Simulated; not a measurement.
# What DFT gives for TiTe

```
CELL_PARAMETERS angstrom
0.00000 2.92644 2.92644
2.92644 0.00000 2.92644
2.92644 2.92644 0.00000
ATOMIC_POSITIONS crystal
Ti 0.00000 0.00000 0.00000
Te 0.50000 0.50000 0.50000
```

Method: PBE, collinear spin; PAW, plane waves to 420 eV, 5×5×5 Γ-centred mesh, fermi-dirac occupations (width 0.1 eV), atoms fixed.

Magnetic state (reached from a saved solution, and it need not be the lowest): Ti1 down.

- Charges: Bader charges in e: Ti +1.20, Te -1.20. In the mean Ti gives up most and Te takes most.
- Moments: Ti1 -1.45 μB of spin moment in Bader basins; net size 1.60 μB a cell.
- At the Fermi level: It is a metal, with about 3.6 states/eV a cell as the mean within 0.25 eV of the Fermi level, mostly Ti d (91 %).
- Formation energy: -0.31 eV an atom against the elements' usual phases (free molecules for gases, crystals otherwise, with no correction for O₂ or N₂), so it is bound against them; other compounds may still compete. Relaxing would lower it.
- Stress: The pressure is -3.5 GPa (compression positive), so with the atoms held at these fractions the cell would first shrink.

Origin: a known structure type with other elements, at an estimated volume, so it need not be a known compound. Caveats: the k mesh is coarse if the cell is a metal.

Timing: the run behind this (2 atoms in its input) took 9.6 s of wall time on one thread (processor not recorded). The program was a development build.
